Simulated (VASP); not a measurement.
# Al₂Pt: convergence, Hubbard U by linear response

Al₂Pt, Fm-3m (no. 225), 24 atoms in the cell. PBE, linear-response Hubbard U; PAW potentials Pt, Al (PBE set). VASP 6.6.1.

Wanted: U within 0.4 eV.

Shifted element: Pt; Shifted shell (l): 2; Shifts (eV): -0.2, 0.2.

POSCAR:
```
Al2Pt
1.0
    0.0000000000      5.9100000000      5.9100000000
    5.9100000000      0.0000000000      5.9100000000
    5.9100000000      5.9100000000      0.0000000000
Pt Pt Al
1 7 16
Direct
    0.0000000000      0.0000000000      0.0000000000
    0.0000000000      0.0000000000      0.5000000000
    0.0000000000      0.5000000000      0.0000000000
    0.0000000000      0.5000000000      0.5000000000
    0.5000000000      0.0000000000      0.0000000000
    0.5000000000      0.0000000000      0.5000000000
    0.5000000000      0.5000000000      0.0000000000
    0.5000000000      0.5000000000      0.5000000000
    0.3750000000      0.3750000000      0.3750000000
    0.3750000000      0.3750000000      0.8750000000
    0.3750000000      0.8750000000      0.3750000000
    0.3750000000      0.8750000000      0.8750000000
    0.8750000000      0.3750000000      0.3750000000
    0.8750000000      0.3750000000      0.8750000000
    0.8750000000      0.8750000000      0.3750000000
    0.8750000000      0.8750000000      0.8750000000
    0.1250000000      0.1250000000      0.1250000000
    0.1250000000      0.1250000000      0.6250000000
    0.1250000000      0.6250000000      0.1250000000
    0.1250000000      0.6250000000      0.6250000000
    0.6250000000      0.1250000000      0.1250000000
    0.6250000000      0.1250000000      0.6250000000
    0.6250000000      0.6250000000      0.1250000000
    0.6250000000      0.6250000000      0.6250000000
```

The series start from Electronic algorithm: Normal; Projectors in real space: false; SCF threshold (eV): 1e-6; Cutoff (eV): 430; k-point spacing (1/Å): 0.3; Supercell: 2x2x2. Each series keeps the choices made before it, and each single choice may use up half of a tolerance. Times cover all steps of a run.

## Electronic algorithm

| Electronic algorithm | U (eV) | Time (s) |
|---|---|---|
| Normal | 1.35 | 314 |
| Fast | 1.35 | 376 |

Chosen: Normal; no other choice that stays within half of the tolerance saves 30 % of the time.

## Projectors in real space

| Projectors in real space | U (eV) |
|---|---|
| false | 1.35 |
| Auto | 1.39 |

Chosen: false.

## SCF threshold (eV)

| SCF threshold (eV) | U (eV) | Time (s) |
|---|---|---|
| 0.0001 | 1.35 | 231 |
| 1e-5 | 1.43 | 264 |
| 1e-6 | 1.35 | 314 |
| 1e-7 (reference) | 1.35 | 340 |

Chosen: 0.0001, the loosest value from which every tighter one stays within half of the tolerance.

## Cutoff (eV)

| Cutoff (eV) | U (eV) |
|---|---|
| 300 | 1.37 |
| 360 | 1.31 |
| 430 | 1.35 |
| 520 | 1.31 |
| 600 (reference) | 1.33 |

Chosen: 300.

## k-point spacing (1/Å)

| k-point spacing (1/Å) | U (eV) |
|---|---|
| 0.4 | 1.35 |
| 0.3 | 1.37 |
| 0.24 | 1.37 |
| 0.19 (reference) | 1.39 |

Chosen: 0.4.

## Supercell

| Supercell | U (eV) | Time (s) |
|---|---|---|
| 1x1x1 | 1.14 | 7.6 |
| 2x2x2 (reference) | 1.35 | 74 |

Chosen: 2x2x2; the next looser run is off by more than half of the tolerance, so convergence isn't shown beyond this value.

## All choices together

| Input | U (eV) | Time (s) |
|---|---|---|
| the smallest cell (naive) | 1.26 | 11 |
| chosen settings | 1.35 | 74 |
| reference settings throughout | 1.37 | 796 |

The chosen settings stay within the tolerance of the reference run, but the reference itself isn't shown to be converged in: Supercell.

## The input

INCAR.step1:
```
ALGO = Normal
AMIX = 0.2
AMIX_MAG = 0.8
BMIX = 1E-4
BMIX_MAG = 1E-4
EDIFF = 1E-4
ENCUT = 300
GGA = PE
ISMEAR = 1
ISPIN = 2
LASPH = True
LCHARG = True
LMAXMIX = 4
LORBIT = 11
LREAL = False
LWAVE = True
MAGMOM = 0 0 0 0 0 0 0 0 0 0 0 0 0 0 0 0 0 0 0 0 0 0 0 0
NELM = 200
PREC = Accurate
SIGMA = 0.1
```

INCAR.step2, as INCAR.step1 but for:
```
- LCHARG = True
- LWAVE = True
+ ICHARG = 11
+ ISTART = 1
+ LCHARG = False
+ LDAU = True
+ LDAUJ = -0.2 0 0
+ LDAUL = 2 -1 -1
+ LDAUPRINT = 1
+ LDAUTYPE = 3
+ LDAUU = -0.2 0 0
+ LWAVE = False
```

INCAR.step3, as INCAR.step2 but for:
```
- ICHARG = 11
+ ICHARG = 1
```

INCAR.step4, as INCAR.step3 but for:
```
- ICHARG = 1
- LDAUJ = -0.2 0 0
- LDAUU = -0.2 0 0
+ ICHARG = 11
+ LDAUJ = 0.2 0 0
+ LDAUU = 0.2 0 0
```

INCAR.step5, as INCAR.step4 but for:
```
- ICHARG = 11
+ ICHARG = 1
```

KPOINTS:
```
Automatic mesh
0
Gamma
  3 3 3
  0 0 0
```

Commands (each step's output is kept before the next begins):
```
cat potpaw_PBE.64/Pt/POTCAR potpaw_PBE.64/Pt/POTCAR potpaw_PBE.64/Al/POTCAR > POTCAR
cp INCAR.step1 INCAR
mpirun -np 4 vasp_std > vasp.out
cp CHGCAR CHGCAR.0
cp WAVECAR WAVECAR.0
cp INCAR.step2 INCAR
mpirun -np 4 vasp_std > vasp.out
cp CHGCAR.0 CHGCAR
cp WAVECAR.0 WAVECAR
cp INCAR.step3 INCAR
mpirun -np 4 vasp_std > vasp.out
cp CHGCAR.0 CHGCAR
cp WAVECAR.0 WAVECAR
cp INCAR.step4 INCAR
mpirun -np 4 vasp_std > vasp.out
cp CHGCAR.0 CHGCAR
cp WAVECAR.0 WAVECAR
cp INCAR.step5 INCAR
mpirun -np 4 vasp_std > vasp.out
```

The naive input happens to agree within the tolerance here, in 11 s.

Limits: The slopes are limited by the printed digits (0.001 electrons) and by how far each density was converged; images of the shifted atom lie 8.4 Å apart.

The chosen input took VASP 6.6.1 74 s on 4 cores (Intel Xeon Platinum 8488C (Sapphire Rapids)), a shared host.

## An input that fails: bare step run self-consistently

It runs to its end, but against the unchanged starting input it is off by 1.35 eV in the U.

Changes against the starting input:
```
(steps 2 and 4)
- ICHARG = 11
+ ICHARG = 1
```
